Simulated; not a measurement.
## Relaxing Ge2Mo

Computed with an electronic-structure code, DFT PBE, scalar-relativistic, plane waves, PAW. Cutoff 420 eV, Γ-centred k mesh, Gaussian smearing, no spin polarisation in the final step.

The start puts Ge2Mo on the anatase structure type (I4_1/amd, No. 141), with Mo in place of Ti, Ge in place of O, at a guessed volume.

```
CELL_PARAMETERS angstrom
-2.09413 2.09413 5.26383
2.09413 -2.09413 5.26383
2.09413 2.09413 -5.26383
ATOMIC_POSITIONS crystal
Ge 0.20660 0.20660 0.00000
Ge 0.95660 0.45660 0.50000
Ge 0.54340 0.04340 0.50000
Ge 0.79340 0.79340 0.00000
Mo 0.00000 0.00000 0.00000
Mo 0.75000 0.25000 0.50000
```

Cell and atoms relax at zero pressure; the relaxation can't lower the symmetry of the start. After a coarse first stage the cell is made exact in the group found at 0.06 Å.

Formation energies are uncorrected and refer to the elements' standard structures at the same level.

Task: Which crystal results?

Result: It keeps I4_1/amd (No. 141), but not the shape of the type it started on. Conventional cell: a = 5.001 Å, c = 9.086 Å. Ge is coordinated by 3 Mo at 2.52–2.62 Å and 2 Ge at 2.95 Å; around Mo lie 6 Ge at 2.52–2.62 Å.

```
Ge Mo
1.0
    -2.50045    2.50045    4.54295
     2.50045   -2.50045    4.54295
     2.50045    2.50045   -4.54295
Ge Mo
4 2
Direct
  0.28835 0.28835 0.00000
  0.03835 0.53835 0.50000
  0.46165 0.96165 0.50000
  0.71165 0.71165 0.00000
  0.00000 0.00000 0.00000
  0.75000 0.25000 0.50000
```

Task: What are its volume, energy, density and gap?

Result: The volume per atom is 18.94 Å³. The density is 7.05 g/cm³. The energy over the elements is 0.32 eV/atom and the gap on the 10×10×10 mesh is 0 eV (a metal).

The final run used a 10×10×10 mesh on its 6-atom cell and 0.10 eV smearing. The k mesh leaves about 4 meV/atom of noise in metals. A structure relaxed within its symmetry needn't be a true minimum. The steps took roughly 5 core-minutes in all.